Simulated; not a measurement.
Method: DFT PBE, scalar-relativistic, plane waves, PAW. Settings: cutoff 420 eV, Γ-centred meshes spaced at most about 0.3 Å⁻¹, and about 0.25 Å⁻¹ or finer for metals (2π included), Gaussian smearing. No spin polarisation.

These are static total energies at zero pressure.

Two relaxed structures of Cd₃Se₂:

A.

```yaml
crystal:
  lattice:
    - [4.45307, 0.00000, 0.00000]
    - [-2.22654, 3.85647, 0.00000]
    - [0.00000, 0.00000, 9.96578]
  atoms:
    - { symbol: Cd, position: [0.66667, 0.33333, 0.38999] }
    - { symbol: Cd, position: [0.33333, 0.66667, 0.61001] }
    - { symbol: Cd, position: [0.00000, 0.00000, 0.00000] }
    - { symbol: Se, position: [0.33333, 0.66667, 0.31859] }
    - { symbol: Se, position: [0.66667, 0.33333, 0.68141] }
```

B.

```yaml
crystal:
  lattice:
    - [4.00698, 0.00000, 0.00000]
    - [0.00000, 4.00698, 0.00000]
    - [0.00000, 0.00000, 15.59768]
  atoms:
    - { symbol: Cd, position: [0.50000, 0.00000, 0.96953] }
    - { symbol: Cd, position: [0.50000, 0.00000, 0.22596] }
    - { symbol: Cd, position: [0.50000, 0.00000, 0.59306] }
    - { symbol: Cd, position: [0.00000, 0.50000, 0.77404] }
    - { symbol: Cd, position: [0.00000, 0.50000, 0.03047] }
    - { symbol: Cd, position: [0.00000, 0.50000, 0.40694] }
    - { symbol: Se, position: [0.50000, 0.00000, 0.40618] }
    - { symbol: Se, position: [0.50000, 0.00000, 0.79139] }
    - { symbol: Se, position: [0.00000, 0.50000, 0.59382] }
    - { symbol: Se, position: [0.00000, 0.50000, 0.20861] }
```

Question: Which form is favoured at zero pressure, and by what margin per atom?

Answer: B is lower, by 71 meV/atom. A has space group P-3m1 (No. 164), 34.2 Å³/atom and a gap of 0.27 eV on its mesh; B has space group P4/nmm (No. 129), 25.0 Å³/atom and no gap. Counting Se atoms around Cd (those within 1.25 times the shortest such distance or 1.15 times the sum of covalent radii, 1.27 where that leaves under three; the shortest distance is added where it exceeds 1.18 times the sum of covalent radii; a slash parts the counts of unlike sites), A has Cd 4/6 from 4.1 Å and B has Cd 1/5/6. The denser one is the lower, and pressure would at first widen the difference. In A, around Cd on a site of symmetry 3m lie 3 Se at 2.67 Å, 1 Se at 2.90 Å, 3 Cd at 3.38 Å, 6 Cd at 4.45 Å and 3 Cd at 4.66 Å; Cd on a site of symmetry -3m has 6 Se at 4.09 Å and 12 Cd at 4.45–4.66 Å (long against covalent radii, as for large ions); Se is surrounded by 3 Cd at 2.67 Å, 1 Cd at 2.90 Å and 3 Cd at 4.09 Å. In B, Cd on its first site has 1 Se at 2.78 Å and 4 Cd at 2.99 Å; Cd on its second site has 5 Se at 2.81–2.85 Å; Se on its first site is surrounded by 6 Cd at 2.81–2.91 Å; 2 more sites not described. Both come from invented guesses. The lowest form computed isn't among them: it has space group P6_3/mmc (No. 194), 26.6 Å³/atom and lies 17 meV/atom below the best shown.

Weakly bound directions are ill-defined at this level, which has no dispersion term (P-3m1), and this can change margins and order among such cells. Kohn–Sham gaps at this level usually fall short of measured ones. Cells relaxed within their symmetry can be saddle points. Some structure types and database cells were kept out of the candidates from the start, so a known form may be missing.
